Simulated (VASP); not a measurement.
Set up this calculation in VASP 6.6.1, as the native input.

```yaml
Task: single point
Functional: PBE
Potentials_or_basis: VASP PAW PBE potentials, release 64 (Zn, Se)
Cutoff: 520 eV
k_mesh: 9 × 9 × 9
Occupations: gaussian, width 0.02 eV
Spin: no spin polarisation
Dipole_correction: no
Further_INCAR_settings: ALGO = Fast; EDIFF = 1e-06; NBANDS = 16
```

The structure of ZnSe lies in POSCAR:

```
ZnSe
1.0
    0.0477738634      2.8998735091      2.8998735091
    2.8998735091      0.0477738634      2.8998735091
    2.8998735091      2.8998735091      0.0477738634
Zn Se
1 1
Direct
    0.0012360823      0.0012360823      0.0012360823
    0.2487639177      0.2487639177      0.2487639177
```

The cell was built by a generator and isn't the measured one.

The cell isn't the ideal one: strained cell.

These files were run (other wordings do the same):

INCAR

```
SYSTEM = ZnSe
PREC = Accurate
ENCUT = 520
EDIFF = 1E-6
ISMEAR = 0
SIGMA = 0.02
LREAL = .False.
LASPH = .True.
NELM = 100
ALGO = Fast
ISIF = 2
LWAVE = .False.
LCHARG = .False.
GGA = PE
NBANDS = 16
```

KPOINTS

```
regular mesh
0
Gamma
  9 9 9
  0 0 0
```

Potentials or basis: VASP PAW PBE potentials, release 64 (Zn, Se).

Command:

```console
$ cat potpaw_PBE.64/Zn/POTCAR potpaw_PBE.64/Se/POTCAR > POTCAR
$ mpirun -np 1 vasp_std > vasp.out
```

Results of the run:

| Property | Result |
| --- | --- |
| Pressure | -0.3 GPa |
| Band gap on the k mesh | 1.06 eV, direct |

Run time: 25 s on 1 thread of Intel(R) Xeon(R) 6975P-C (Granite Rapids) (shared host), peak memory 0.21 GiB.
